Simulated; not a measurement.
Relaxed sheet of SiTeS (a trial structure of the 1H type), cell area A = 9.407 Å²:

```
CELL_PARAMETERS angstrom
3.29586 0.00000 0.00000
-1.64793 2.85430 0.00000
0.00000 0.00000 32.00000
ATOMIC_POSITIONS crystal
Si 0.00000 0.00000 0.50994
S 0.33333 0.66667 0.55183
Te 0.33333 0.66667 0.43823
```

These are results of an electronic-structure code, DFT PBE+D3(BJ), scalar-relativistic, plane waves, PAW, not measurements. Plane waves to 420 eV, a k mesh through Γ of 15×15×1 on the computed 3-atom cell and Gaussian smearing (0.10 eV); no spin polarisation. No periodic images along c.

Under biaxial strain, atoms relaxed, stress positive in compression; ΔE is the free energy at this smearing, of which the stress is the derivative:

| strain (%) | σxx (N/m) | σyy (N/m) | ΔE (meV/cell) | thickness (Å) |
| --- | --- | --- | --- | --- |
| -2 | 3.085 | 3.085 | 34.14 | 3.640 |
| +2 | -2.439 | -2.439 | 30.44 | 3.625 |

Question: Which in-plane elastic constants follow from the stresses?

Answer: With εxx = εyy = ε the tension along x is (C11 + C12)ε. The central difference gives C11 + C12 = (3.085 − (-2.439))/0.04 = 138.1 N/m and C22 + C12 = 138.1 N/m. The layer modulus for a change of area, (C11 + C22 + 2C12)/4, is 69.0 N/m.

Question: Do the energies agree?

Answer: The second difference [ΔE(−ε) + ΔE(+ε)]/(A·ε²) = (34.14 + 30.44) meV/(9.407 Å² × 0.0004) × 16.02 N/m per eV/Å² = 274.9 N/m should equal C11 + C22 + 2C12 = 276.2 N/m; they differ by 0.5 %, so the two routes agree. The stress in compression and in tension differ in size because of the third-order constants.

Question: The unstrained thickness between the outer atoms is 3.635 Å. How does it respond?

Answer: d ln t/dε = (3.625 − 3.640)/(3.635 × 0.04) = -0.10: the sheet thins as it is stretched, as its bonds turn towards the plane.

Wall times with 3 atoms in the input, where recorded: PBE+D3(BJ) relaxation (5 runs), 92 s to 2.1 min each; PBE+D3(BJ) cell relaxation, 2.7 min. They ran on one thread (processor not recorded). The times give a sense of scale, and aren't a controlled comparison. The program was a development build.
